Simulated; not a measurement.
Zr₂GeCl₄: a bulk modulus from differences

It was reached by relaxing an invented guess, and it needn't be the stable form of this composition.

All numbers below come from an electronic-structure code, DFT PBE, scalar-relativistic, plane waves, PAW. The final run on the 7-atom cell used 420 eV, a Γ-centred 12×12×2 mesh, 0.10 eV smearing and no spin polarisation.

```xyz
7
Lattice="3.3334 0.0000 0.0000 -1.6667 2.8868 0.0000 0.0000 0.0000 19.6358" Properties=species:S:1:pos:R:3 pbc="T T T"
Zr    0.0000    0.0000    6.1605
Zr    1.6667    0.9623   13.7323
Ge    0.0000    0.0000    0.0929
Cl    0.0000    0.0000   11.9853
Cl    1.6667    0.9623    7.9074
Cl    1.6667    0.9623    4.4173
Cl    0.0000    0.0000   15.4757
```

The cell was set to several volumes, with shape and atoms relaxed at each where symmetry leaves them free. Pressure is positive in compression, and energies count from the lowest row. No row has a gap on its mesh.

```
row  V (Å³/atom)  P (GPa)  ΔE (meV/atom)
  1       23.754     1.04            7.7
  2       24.563        ?              ?
  3       25.373     0.32            1.4
  4       26.183     0.14            0.4
  5       26.993     0.01            0.0
  6       27.803    -0.04            0.1
  7       28.612    -0.07            0.3
  8       29.692    -0.08            0.8
```

Problem. Find B = −V·ΔP/ΔV from rows 4 and 6 and from rows 1 and 3, and from the two its slope B′ and its value B0 at zero pressure.

Solution. Rows 4 and 6 give −(26.183 + 27.803)/2 × (-0.04 − (0.14))/(27.803 − 26.183) = 3.0 GPa at a mean pressure of 0.05 GPa. Rows 1 and 3 give −(23.754 + 25.373)/2 × (0.32 − (1.04))/(25.373 − 23.754) = 10.9 GPa at a mean pressure of 0.68 GPa. So B′ = (10.9 − 3.0)/(0.68 − (0.05)) = 12.54 and B0 = 3.0 − 12.54 × (0.05) = 2.4 GPa. A third-order Birch–Murnaghan fit to all the energies gives B0 = 2.5 GPa and B′ = 21.8.

Problem. Estimate the pressure and energy of row 2.

Solution. From row 5, V0 = 26.993 × (1 + (0.01)/2.4) = 27.105 Å³/atom. Murnaghan's form P = (B0/B′)·[(V0/V)^B′ − 1] gives (2.4/12.54) × [(27.105/24.563)^12.54 − 1] = 0.47 GPa; the computed pressure is 0.62 GPa, so the estimate is off by -0.15 GPa. The work of compression from row 3, with the mean of the two pressures, gives ΔE = 1.4 + (0.47 + 0.32)/2 × (25.373 − 24.563)/160.2 × 1000 = 3.4 meV/atom (1 eV/Å³ = 160.2 GPa); the computed value is 3.7 meV/atom.

No dispersion correction is applied, so the spacing and binding between layers, chains or molecules are poorly described. All volumes keep the k mesh of the relaxed cell. A later test with randomly moved atoms came back to the same energy, though modes that don't fit the test's cell weren't probed.

Wall-clock times with 7 atoms in the input, where recorded: PBE fixed-volume relaxation (7 runs), 2 to 3.2 min each; PBE cell relaxation (2 runs), 54 s to 5.3 min each. They ran on one thread of Arm Neoverse V1. Launch command: `dft run input.yaml --threads 1 --pin off --max-ram 2560MiB --backend cpu --events-out ev --progress --plain --runs-dir out`. Each time covers all that its run computed. The hosts were shared, so the times are rough. The program was a development build.
